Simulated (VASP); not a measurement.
# Li2O (Fm-3m) in VASP: settings compared, part 2 of 2

VASP 6.6.1.

### Step 3. Single point, HSE06

The input, POSCAR:

```
Li2O
1.0
    0.0000000000      2.2863684468      2.2863684468
    2.2863684468      0.0000000000      2.2863684468
    2.2863684468      2.2863684468      0.0000000000
O Li
1 2
Direct
    0.0000000000      0.0000000000      0.0000000000
    0.2500000000      0.2500000000      0.2500000000
    0.7500000000      0.7500000000      0.7500000000
```

The input, INCAR.step1:

```
PREC = Accurate
ENCUT = 520
EDIFF = 1E-5
ISMEAR = 0
SIGMA = 0.01
LREAL = F
LASPH = T
NELM = 60
ALGO = Normal
ISIF = 2
LWAVE = T
LCHARG = F
GGA = PE
NBANDS = 13
```

The input, INCAR.step2:

```
PREC = Accurate
ENCUT = 520
EDIFF = 1E-6
ISMEAR = 0
SIGMA = 0.01
LREAL = F
LASPH = T
NELM = 60
ALGO = Normal
ISIF = 2
LWAVE = F
LCHARG = F
GGA = PE
LHFCALC = T
HFSCREEN = 0.2079
PRECFOCK = Normal
ISTART = 1
NBANDS = 13
```

The input, KPOINTS:

```
regular mesh
0
Gamma
  4 4 4
```

Potentials or basis: VASP PAW PBE potentials, release 64 (O, Li_sv).

Launch:

```bash
> cat potpaw_PBE.64/O/POTCAR potpaw_PBE.64/Li_sv/POTCAR > POTCAR
> cp INCAR.step1 INCAR
> mpirun -np 1 vasp_std > vasp.out
> cp INCAR.step2 INCAR
> mpirun -np 1 vasp_std > vasp.out
```

OUTCAR:

```text
PREC = Accurate
   ENCUT = 520
   EDIFF = 1E-6
   ISMEAR = 0
   LREAL = F
   LASPH = T
   NELM = 60
   ISIF = 2
   GGA = PE
   LHFCALC = T
   HFSCREEN = 0.2079
   PRECFOCK = Normal
   ISTART = 1

 ion  position               nearest neighbor table
   1  0.000  0.000  0.000-   3 1.98   3 1.98   3 1.98   2 1.98   3 1.98   2 1.98   2 1.98   2 1.98

[... 318 lines left out ...]

  FORCE on cell =-STRESS in cart. coord.  units (eV):
  Direction    XX          YY          ZZ          XY          YZ          ZX
  --------------------------------------------------------------------------------------
  -------------------------------------------------------------------------------------
  Total       -0.0197866     -0.0197866     -0.0197866      0.0000000      0.0000000     -0.0000000
  in kB       -1.3262104     -1.3262104     -1.3262104      0.0000000      0.0000000     -0.0000000
  external PRESSURE =      -1.3262104 kB  Pullay stress =       0.0000000 kB

 VOLUME and BASIS-vectors are now :
 -----------------------------------------------------------------------------
  energy-cutoff  :      520.00
  volume of cell :       23.90
      direct lattice vectors                 reciprocal lattice vectors
     0.000000000  2.286368447  2.286368447    -0.218687413  0.218687413  0.218687413
     2.286368447  0.000000000  2.286368447     0.218687413 -0.218687413  0.218687413
     2.286368447  2.286368447  0.000000000     0.218687413  0.218687413 -0.218687413

 POSITION                                       TOTAL-FORCE (eV/Angst)
 -----------------------------------------------------------------------------------
      0.00000      0.00000      0.00000         0.000000      0.000000     -0.000000
      1.14318      1.14318      1.14318         0.000000      0.000000      0.000000
      3.42955      3.42955      3.42955        -0.000000     -0.000000     -0.000000
 -----------------------------------------------------------------------------------
    total drift:                                0.000000     -0.000000     -0.000000

  FREE ENERGIE OF THE ION-ELECTRON SYSTEM (eV)
  ---------------------------------------------------
  free  energy   TOTEN  =       -16.6976295064 eV

  energy  without entropy=      -16.6976295064  energy(sigma->0) =      -16.69762951
```

OUTCAR.step1:

```text
PREC = Accurate
   ENCUT = 520
   EDIFF = 1E-5
   ISMEAR = 0
   LREAL = F
[... 338 lines left out ...]
      0.00000      0.00000      0.00000        -0.000000     -0.000000     -0.000000
      1.14318      1.14318      1.14318        -0.000000     -0.000000     -0.000000
      3.42955      3.42955      3.42955         0.000000      0.000000      0.000000
 -----------------------------------------------------------------------------------
    total drift:                               -0.000000      0.000000      0.000000

  FREE ENERGIE OF THE ION-ELECTRON SYSTEM (eV)
  ---------------------------------------------------
  free  energy   TOTEN  =       -14.3347980681 eV

  energy  without entropy=      -14.3347980681  energy(sigma->0) =      -14.33479807
```

OSZICAR.step1:

```text
N       E                     dE             d eps       ncg     rms          rms(c)
DAV:   1     0.490778334347E+02    0.49078E+02   -0.54398E+03   208   0.981E+02
DAV:   2    -0.984338785284E+01   -0.58921E+02   -0.57105E+02   256   0.227E+02
DAV:   3    -0.160585683497E+02   -0.62152E+01   -0.61610E+01   379   0.528E+01
DAV:   4    -0.161214537458E+02   -0.62885E-01   -0.62883E-01   251   0.755E+00
DAV:   5    -0.161217948743E+02   -0.34113E-03   -0.34113E-03   279   0.439E-01    0.751E+00
DAV:   6    -0.143638823571E+02    0.17579E+01   -0.83053E+00   213   0.153E+01    0.279E+00
DAV:   7    -0.143355503411E+02    0.28332E-01   -0.17127E-01   258   0.289E+00    0.150E+00
DAV:   8    -0.143362395474E+02   -0.68921E-03   -0.63455E-02   259   0.244E+00    0.421E-01
DAV:   9    -0.143344393250E+02    0.18002E-02   -0.56270E-03   261   0.603E-01    0.128E-01
DAV:  10    -0.143348129776E+02   -0.37365E-03   -0.83477E-04   243   0.211E-01    0.501E-02
DAV:  11    -0.143347948532E+02    0.18124E-04   -0.40255E-05   274   0.658E-02    0.135E-02
DAV:  12    -0.143347980681E+02   -0.32148E-05   -0.58780E-06   241   0.231E-02
   1 F= -.14334798E+02 E0= -.14334798E+02  d E =-.282701E-74
```

Run time: 2.3 min. Hardware: 1 thread of Intel Xeon Platinum 8259CL at 2.50GHz (Skylake/Cascade Lake), shared host; peak memory 0.23 GiB.

What came out:

| Quantity | Value |
| --- | --- |
| Free energy | -16.6976 eV |
| Band gap on the k mesh | 6.64 eV, indirect (least direct gap 7.16 eV) |

Caveat: the k mesh is coarse (spacing up to 0.59 Å⁻¹), so the values aren't converged, least of all with exact exchange; the cutoff is under 1.25 times the usual one of these potentials, so pressure, stress and relaxed cells hold a basis-set (Pulay) error; the PAW data sets were made with another functional, which shifts forces and pressure a little. A k mesh can miss the band edges.

### Step 4. Single point, r2SCAN

POSCAR is that of step 3.

The input, INCAR.step1:

```
PREC = Accurate
ENCUT = 520
ISMEAR = 0
SIGMA = 0.01
LREAL = False
LASPH = True
NELM = 100
NBANDS = 13
GGA = PE
ALGO = Normal
EDIFF = 1E-4
LWAVE = True
LCHARG = False
```

The input, INCAR.step2:

```
PREC = Accurate
ENCUT = 520
EDIFF = 1E-7
ISMEAR = 0
SIGMA = 0.01
LREAL = False
LASPH = True
NELM = 100
ALGO = Normal
ISIF = 2
LWAVE = False
LCHARG = False
METAGGA = R2SCAN
LMIXTAU = True
NBANDS = 13
ISTART = 1
```

The input, KPOINTS:

```
regular mesh
0
Gamma
  6 6 6
```

Potentials or basis: VASP PAW PBE potentials, release 64 (O, Li_sv).

Launch:

```bash
> cat potpaw_PBE.64/O/POTCAR potpaw_PBE.64/Li_sv/POTCAR > POTCAR
> cp INCAR.step1 INCAR
> mpirun -np 1 vasp_std > vasp.out
> cp INCAR.step2 INCAR
> mpirun -np 1 vasp_std > vasp.out
```

OUTCAR:

```text
PREC = Accurate
   ENCUT = 520
   EDIFF = 1E-7
   ISMEAR = 0
   LREAL = False
   LASPH = True
   NELM = 100
   ISIF = 2
   METAGGA = R2SCAN
   ISTART = 1

 ion  position               nearest neighbor table
   1  0.000  0.000  0.000-   3 1.98   3 1.98   3 1.98   2 1.98   3 1.98   2 1.98   2 1.98   2 1.98

   2  0.250  0.250  0.250-   1 1.98   1 1.98   1 1.98   1 1.98   3 2.29   3 2.29   3 2.29   3 2.29
                             3 2.29   3 2.29
[... 444 lines left out ...]

  FORCE on cell =-STRESS in cart. coord.  units (eV):
  Direction    XX          YY          ZZ          XY          YZ          ZX
  --------------------------------------------------------------------------------------
  -------------------------------------------------------------------------------------
  Total        0.0317117      0.0317117      0.0317117      0.0000000     -0.0000000     -0.0000000
  in kB        2.1255023      2.1255023      2.1255023      0.0000000     -0.0000000     -0.0000000
  external PRESSURE =       2.1255023 kB  Pullay stress =       0.0000000 kB

 VOLUME and BASIS-vectors are now :
 -----------------------------------------------------------------------------
  energy-cutoff  :      520.00
  volume of cell :       23.90
      direct lattice vectors                 reciprocal lattice vectors
     0.000000000  2.286368447  2.286368447    -0.218687413  0.218687413  0.218687413
     2.286368447  0.000000000  2.286368447     0.218687413 -0.218687413  0.218687413
     2.286368447  2.286368447  0.000000000     0.218687413  0.218687413 -0.218687413

 POSITION                                       TOTAL-FORCE (eV/Angst)
 -----------------------------------------------------------------------------------
      0.00000      0.00000      0.00000        -0.000000     -0.000000     -0.000000
      1.14318      1.14318      1.14318        -0.000000     -0.000000     -0.000000
      3.42955      3.42955      3.42955         0.000000      0.000000      0.000000
 -----------------------------------------------------------------------------------
    total drift:                               -0.000000      0.000000      0.000000

  FREE ENERGIE OF THE ION-ELECTRON SYSTEM (eV)
  ---------------------------------------------------
  free  energy   TOTEN  =       -16.8292687936 eV

  energy  without entropy=      -16.8292687936  energy(sigma->0) =      -16.82926879
```

Run time: 24 s. Hardware: 1 thread of Intel Xeon Platinum 8259CL at 2.50GHz (Skylake/Cascade Lake), shared host; peak memory 0.13 GiB.

Results:

```
Free energy            : -16.8293 eV
Band gap on the k mesh : 5.73 eV, indirect (least direct gap 6.35 eV)
```

Caveat: the cutoff is under 1.25 times the usual one of these potentials, so pressure, stress and relaxed cells hold a basis-set (Pulay) error; the PAW data sets were made with another functional, which shifts forces and pressure a little.
